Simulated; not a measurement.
**Electric field gradients in WO₃ under strain**

The cell is a structure deposited in the COD, relaxed with PBE at fixed cell and then changed (x and y stretched by 3 %).

```xyz
16
Lattice="5.4188 0.0000 0.0000 0.0000 5.2818 0.0000 -0.2819 0.0000 7.6451" Properties=species:S:1:pos:R:3 pbc="T T T"
W     1.3009    1.3893    2.1886
W     3.9770    4.0302    1.6340
W     3.8360    3.8925    5.4565
W     1.1600    1.2516    6.0111
O     5.1347    0.2342    1.5922
O     0.1432    2.8751    2.2303
O     0.0022    5.0476    6.0529
O     4.9938    2.4067    5.4148
O     2.3767    5.0399    1.5931
O     2.9012    2.3990    2.2294
O     2.7603    0.2419    6.0520
O     2.2357    2.8829    5.4157
O     1.3627    1.7657    0.0587
O     3.9152    4.4067    3.7639
O     3.7743    3.5161    7.5864
O     1.2217    0.8752    3.8812
```

Atoms are numbered from 1 in the order listed; like atoms form one site, named after its first atom.

Computed with an electronic-structure code: DFT, PBE, plane waves and PAW (field gradients read without the response of the frozen cores, which leaves them typically 4 to 6 % off), scalar-relativistic, 420 eV cutoff, Γ-centred 4×4×3 k-points, Fermi–Dirac smearing 0.02 eV.

C_Q = eQV_zz/h, which is 24.18 MHz for Q = 1 b and V_zz = 10²¹ V/m²; η = (V_xx − V_yy)/V_zz. Directions are in the Cartesian axes of the cell vectors above, for the atom listed; none is given where the gradient is under 0.02 or η is above 0.95.

| site | first atom | first shell | V_zz (10²¹ V/m²) | η | direction of V_zz (x, y, z) |
| --- | --- | --- | --- | --- | --- |
| W | 1 | 6 O at 1.77–2.16 Å | 9.38 | 0.34 | 0.22 0.61 0.76 |
| O5 | 5 | 2 W at 1.88–2.05 Å, angle 156° | 4.99 | 0.42 | 0.73 0.69 0.02 |
| O9 | 9 | 2 W at 1.89–2.04 Å, angle 150° | 5.45 | 0.19 | -0.66 0.75 -0.01 |
| O13 | 13 | 2 W at 1.77–2.16 Å, angle 153° | 2.62 | 0.22 | 0.03 -0.34 0.94 |

At O5 and O9 V_zz runs parallel to the line that joins its two neighbours (within 10°) in each case. At O13 V_zz points along the longer of its two bonds, to W (within 11°).

Without spin–orbit coupling the gradients at and beside W can be off by some per cent, at some sites by more. At this changed cell the PBE pressure is -9 GPa. The atoms aren't relaxed in the changed cell (largest force 0.9 eV/Å).

Hardware: 1 thread of AMD EPYC 9R14 (Zen 4) (x86_64; 16 cores open to the job, memory cap 3.0 GiB, no GPU), a shared host with a load of 0.2 a core. Wall time 15 s, CPU time 15 s, peak memory 0.63 GiB.
